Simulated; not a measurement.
Theory: DFT PBE, scalar-relativistic, plane waves, PAW. Settings: cutoff 420 eV, Γ-centred meshes spaced at most about 0.3 Å⁻¹ (2π included), Gaussian smearing. No spin polarisation in the final relaxations.

All energies are static (0 K, no zero-point motion). All come from trial cells, and lower structures may exist.

Problem. Order these relaxed structures of Ga₂O₃ by energy, lowest first, with the energy over the lowest of them.
A.

```
CELL_PARAMETERS angstrom
3.04671 0.00000 0.00000
-0.00469 5.30068 0.00000
-0.03403 -0.14193 7.56936
ATOMIC_POSITIONS crystal
Ga 0.28987 0.91202 0.18998
Ga 0.71201 0.41202 0.19039
Ga 0.71013 0.08798 0.81002
Ga 0.28799 0.58798 0.80961
O 0.35101 0.24988 0.99987
O 0.64899 0.75012 0.00013
O 0.20661 0.91963 0.71558
O 0.78887 0.41958 0.71552
O 0.79339 0.08037 0.28442
O 0.21113 0.58042 0.28448
```

B.

```
CELL_PARAMETERS angstrom
3.02424 0.00000 0.00000
-1.51212 2.61907 0.00000
0.00000 0.00000 7.64263
ATOMIC_POSITIONS crystal
Ga 0.33333 0.66667 0.31476
Ga 0.66667 0.33333 0.68524
O 0.00000 0.00000 0.50000
O 0.33333 0.66667 0.78204
O 0.66667 0.33333 0.21796
```

Solution. A (0 meV/atom), B (11 meV/atom). Forms: A P-1; B P-3m1. Counting O atoms around Ga (those within 1.25 times the shortest such distance or 1.15 times the sum of covalent radii, 1.27 where that leaves under three; a plus sign parts nearer from farther groups): A has Ga 4+1; B has Ga 3+3.

Weakly bound directions are ill-defined at this level, which has no dispersion term (P-1, P-3m1), and this can change margins and order among such cells. Cells relaxed within their symmetry can be saddle points. The P-1 cell of Ga2O3 came from shaking the P-3m1 one. The part of the Crystallography Open Database at hand lists Ga2O3 in space groups No. 12, 60, 167; no cell shown has one of them. Some types were kept out of the candidates beforehand, so the set may lack a known form.

Run times: of two of the runs behind this (PBE cell relaxation; inputs of 5 to 10 atoms), the shorter took 20 s of wall time and the longer 4.1 min, on one thread of AMD EPYC 7B13 (Zen 3). Launch command: `dft run input.yaml --threads 1 --pin off --max-ram 2560MiB --backend cpu --events-out ev --progress --plain --runs-dir out`. The hosts were shared, and the program was a development build.
